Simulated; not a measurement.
# Notes on SrSiSn

```
Sn Si Sr
1.0
     8.01773    0.00729    0.08049
     0.00447    4.98574    0.04862
     0.09257    0.09111    9.19434
Sn Si Sr
4 4 4
Direct
  0.25998 0.23691 0.36885
  0.20698 0.73644 0.92346
  0.74289 0.21642 0.12061
  0.72023 0.80521 0.62286
  0.11008 0.25735 0.07711
  0.37713 0.73573 0.54490
  0.61809 0.30141 0.41996
  0.83348 0.73118 0.92690
  0.03186 0.23432 0.74331
  0.47403 0.77728 0.18661
  0.52596 0.23342 0.81572
  0.99736 0.75762 0.29352
```

Method: r2SCAN, no spin polarisation; PAW, plane waves to 500 eV, 3×4×2 (shifted by 0.5, 0.5, 0.5 steps) mesh, fermi-dirac occupations (width 0.0501 eV), atoms fixed.

Stress: The pressure is -2.3 GPa (compression positive), so with the atoms held at these fractions the cell would first shrink; the forces are large, so a full relaxation may end otherwise. The principal stresses -3.2, -2.3, -1.5 GPa differ, so its shape would change too.
Forces: The largest is on Sn3: 1.38 eV/Å, components (1.08, 0.83, -0.25). It makes 110° with the line to a nearest neighbour, Si7 at 2.95 Å.
Formation energy: -0.07 eV an atom against the elements' usual phases (free molecules for gases, crystals otherwise, with no correction for O₂ or N₂), so it is bound against them; other compounds may still compete. Relaxing would lower it.
Electronic structure: It is a metal, with about 6.3 states/eV a cell as the mean within 0.25 eV of the Fermi level, mostly Si p (35 %) and Sn p (33 %).

Origin: a cell with some sites substituted, so it need not be a known compound. Caveats: the k mesh is coarse if the cell is a metal.

The run behind this (12 atoms in its input) took 1.8 min of wall time on 2 threads (processor not recorded). The program was a development build.
